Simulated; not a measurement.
Level of theory: DFT PBE, scalar-relativistic, plane waves, PAW. Cutoff 420 eV, Γ-centred meshes of about 0.25 Å⁻¹ or finer for metals and 0.3 Å⁻¹ for insulators (2π included), Gaussian smearing. No spin polarisation.

All energies are static (0 K, no zero-point motion).

Compare these two cells of NaSr₂, each relaxed at this level.

A.

```xyz
3
Lattice="4.1939 0.0000 0.0000 -2.0970 3.6320 0.0000 0.0000 0.0000 9.9643" Properties=species:S:1:pos:R:3 pbc="T T T"
Na    0.0000    0.0000    4.9822
Sr    0.0000    2.4214    8.2268
Sr    2.0970    1.2107    1.7375
```

B.

```xyz
6
Lattice="4.2026 0.0000 0.0000 -2.1013 3.6396 0.0000 0.0000 0.0000 19.9084" Properties=species:S:1:pos:R:3 pbc="T T T"
Na    0.0000    2.4264    7.4642
Na    2.1013    1.2132   17.4184
Sr    0.0000    2.4264    0.7545
Sr    2.1013    1.2132   10.7088
Sr    0.0000    0.0000    4.2240
Sr    0.0000    0.0000   14.1782
```

Task: Which would you expect to be lower, and how large is the difference?

Result: They are level within the accuracy (under 1 meV/atom apart). A has Na and Sr ordered on fcc sites, space group P-3m1 (No. 164), 50.6 Å³/atom and no gap on its mesh; B has space group P6_3mc (No. 186), 50.8 Å³/atom and no gap. Even the lower one lies +0.05 eV/atom against the reference forms of the elements (uncorrected), so neither is stable at this level. In A, around Na lie 6 Sr at 4.05 Å and 6 Na at 4.19 Å; Sr has 3 Na at 4.05 Å and 9 Sr at 4.19–4.24 Å. In B, Na is surrounded by 6 Sr at 4.05 Å and 6 Na at 4.20 Å; around Sr on its first site lie 3 Na at 4.05 Å and 9 Sr at 4.20–4.23 Å; Sr on its second site has 3 Na at 4.05 Å and 9 Sr at 4.20–4.23 Å. Both come from trial cells of a structure search, whose lowest cell (I4/mmm, 49.0 Å³/atom) lies 37 meV/atom below the lower of the two.

For metals, differences of a few meV/atom aren't resolved. Cells relaxed within their symmetry can be saddle points. Some structure types and database cells were kept out of the candidates from the start, so a known form may be missing.

Time and hardware: 3 of the runs behind this (PBE cell relaxation; inputs of 3 to 6 atoms) took 15 to 65 s of wall time each, on one thread of AMD EPYC 9R45 (Zen 5). Launch command: `dft run input.yaml --threads 1 --pin off --max-ram 2560MiB --backend cpu --events-out ev --progress --plain --runs-dir out`. The hosts were shared, so the times are rough. The program was a development build.
